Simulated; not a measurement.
A trial cell of RbAl2W3, before relaxation:

```
Rb Al W
1.0
     2.26027   -6.58559    0.00000
     2.26027    6.58559    0.00000
     0.00000    0.00000    4.03203
Rb Al W
1 2 3
Direct
  0.00000 0.00000 0.50000
  0.66522 0.33478 0.00000
  0.33478 0.66522 0.00000
  0.17026 0.82974 0.00000
  0.82974 0.17026 0.00000
  0.50000 0.50000 0.00000
```

Method: DFT PBE, scalar-relativistic, plane waves, PAW. Cutoff 420 eV, Gaussian smearing, Γ-centred meshes. Cell and atoms relax first on a coarse mesh and then on a finer one. In between, the cell is made exact in the group found at 0.06 Å. In metals the finer mesh still leaves noise of several meV/atom or more. The steps can't lower the symmetry of their start. No spin polarisation.

A guess keeps its type if space group and coordination stay and the shape of the cell changes little (axis ratios within about 15 %, angles within 6°); the volume may change.

Problem. Does it keep its structure type, or change into something else?

Solution. It doesn't keep its type. The symmetry stays Cmmm (No. 65). The volume per atom grows by 85.1 %, from 20.0 to 37.0 Å³. The shortest distance goes from 2.17 Å (Al–W) to 2.47 Å (W–W). Counting neighbours within 15 % of an atom's shortest distance, the start has Al 4, Rb 8, W 2/3 and the end Al 6, Rb 8, W 6. In detail, at the end Rb has 4 W at 3.84 Å, 4 W at 4.29 Å and 2 Rb at 4.54 Å; Al has 2 Al at 2.62 Å and 4 W at 2.70–2.78 Å; W on a site of symmetry m2m is surrounded by 3 W at 2.47–2.58 Å, 3 Al at 2.70–2.78 Å and 2 Rb at 3.84 Å; 1 more site not described.

```xyz
6
Lattice="2.2713 -6.7143 0.0000 2.2713 6.7143 0.0000 0.0000 0.0000 7.2827" Properties=species:S:1:pos:R:3 pbc="T T T"
Rb    0.0000    0.0000    3.6414
Al    2.2713   -2.6994    0.0000
Al    2.2713    2.6994    0.0000
W     2.2713    5.4816    0.0000
W     2.2713   -5.4816    0.0000
W     2.2713    0.0000    0.0000
```

Energies over the elements count from the elements' standard structures at the same level, with no fitted energy shifts.

Problem. At what energy does it end?

Solution. +1.25 eV/atom. The separate elements lie lower, so it is unstable against them.

The last run used a 10×10×6 mesh (in the run's order of axes) for its 6-atom cell and Gaussian smearing of 0.10 eV. Spin–orbit coupling, which can matter for W, is left out. Symmetry constrained the relaxation, so the result can be a saddle point. Another cell of RbAl2W3 relaxed alike, in P6/mmm, lies 0.44 eV/atom lower, so this cell isn't the stable form at this level.

In counts of neighbours, a slash parts the counts of unlike sites.

Wall times with 6 atoms in the input, where recorded: PBE single point, 7.1 s; PBE cell relaxation (3 runs), 2.1 to 5.2 min each. They ran on one thread of Intel Xeon Platinum 8259CL (Skylake/Cascade Lake). Launch command: `dft run input.yaml --threads 1 --pin off --max-ram 2560MiB --backend cpu --events-out ev --progress --plain --runs-dir out`. Each time covers all that its run computed. The hosts were shared with other jobs. The program was a development build.
